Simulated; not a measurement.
# Structures of LiTaO₃: which is lowest?

Plane-wave DFT with scalar-relativistic PAW potentials, cutoff 420 eV, Γ-centred meshes chosen by cell and gap, Gaussian smearing with energies taken to zero width. Every cell was relaxed (cell and atoms) in a run of its own, within the symmetry of its start. Functional: PBE.

Relaxed structures (starts from databases or built by putting these elements on another compound's sites):
A. P6_3mc, 10 atoms in the computed cell, a = 5.531 Å, c = 5.078 Å; sites (symmetry × multiplicity) Li 3m. × 2, Ta 3m. × 2, O .m. × 6; start: built
B. Amm2, 5 atoms in the computed cell, a = 3.918 Å, b = 5.520 Å, c = 5.804 Å; sites (symmetry × multiplicity) Li mm2 × 2, Ta mm2 × 2, O m.. × 4 + mm2 × 2; start: built

Task: Rank them by energy. Could pressure change the order?

Result:
| structure | group | E − E(lowest) (meV/atom) | V (Å³/atom) | gap on mesh (eV) |
| --- | --- | --- | --- | --- |
| B | Amm2 | 0.0 | 12.55 | 2.81 |
| A | P6_3mc | 503 | 13.46 | 2.54 |

B is lowest, 503 meV/atom under A. The lowest is also the densest of these, so pressure wouldn't bring one of the others in at first order. Other structures may lie lower than all of these, and vibrations aren't counted.

Spin-orbit coupling is left out, which matters for the bands of heavy elements.

Of two timed runs behind this (PBE cell relaxation; inputs of 5 to 10 atoms), the shorter took 37 s of wall time and the longer 59 s, on one thread of Arm Neoverse V1 or Intel Xeon Platinum 8488C (Sapphire Rapids). Launch command: `dft run input.yaml --threads 1 --pin off --max-ram 2560MiB --backend cpu --events-out ev --progress --plain --runs-dir out`. The hosts were shared, and the program was a development build.
